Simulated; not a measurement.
The calculation used DFT PBE, scalar-relativistic, plane waves, PAW. All cells share a 420 eV cutoff and Γ-centred k meshes spaced about 0.3 Å⁻¹ or finer (0.25 for metals, 2π included). No spin polarisation.

These are static total energies at zero pressure.

Two relaxed structures of Ge₄S₃:

A.

```
CELL_PARAMETERS angstrom
5.35674 0.00000 0.00000
0.00000 5.35674 0.00000
0.00000 0.00000 5.35674
ATOMIC_POSITIONS crystal
Ge 0.00000 0.00000 0.00000
Ge 0.50000 0.00000 0.50000
Ge 0.50000 0.50000 0.00000
Ge 0.00000 0.50000 0.50000
S 0.50000 0.00000 0.00000
S 0.00000 0.50000 0.00000
S 0.00000 0.00000 0.50000
```

B.

```
CELL_PARAMETERS angstrom
9.14131 0.00000 0.00000
0.00000 2.98897 5.06877
0.00000 -2.98897 5.06877
ATOMIC_POSITIONS crystal
Ge 0.14595 0.74016 0.19201
Ge 0.85405 0.19201 0.74016
Ge 0.14595 0.19201 0.74016
Ge 0.85405 0.74016 0.19201
S 0.24989 0.59691 0.59691
S 0.75011 0.59691 0.59691
S 0.00000 0.13180 0.13180
```

Problem. Which is lower in energy, and by how much?

Solution. B is lower, by 19 meV/atom. A has space group Pm-3m (No. 221), 22.0 Å³/atom and no gap on its mesh; B has space group Amm2 (No. 38), 39.6 Å³/atom and a gap of 1.62 eV. Counting S atoms around Ge (those within 1.25 times the shortest such distance or 1.15 times the sum of covalent radii; a plus sign parts nearer from farther groups; the shortest distance is added where it is long for a bond; a slash parts the counts of unlike sites), A has Ge 4 from 2.7 Å/6 from 2.7 Å and B has Ge 1+1. Both come from trial cells of a structure search, whose lowest cell (Pmm2, 27.4 Å³/atom) lies 107 meV/atom below the lower of the two.

The k mesh leaves some 4 meV/atom of noise in the energy of each metallic cell. No dispersion correction is applied, so the spacing and binding between layers, chains or molecules are poorly described (Amm2), and this can change margins and order among such cells. Kohn–Sham gaps at this level usually fall short of measured ones. Cells relaxed within their symmetry can be saddle points. Some candidate types were left out of the draw beforehand, so a known form may be missing.

Time and hardware: 3 of the runs behind this (PBE cell relaxation; inputs of 7 to 14 atoms) needed 32 s to 9.6 min of wall time each, on 1 to 4 threads of Intel Xeon Platinum 8259CL (Skylake/Cascade Lake). Launch command of the longest: `dft run input.yaml --threads 4 --pin off --max-ram 10240MiB --backend cpu --events-out ev --progress --plain --runs-dir out`. The hosts were shared with other jobs. The program was a development build.
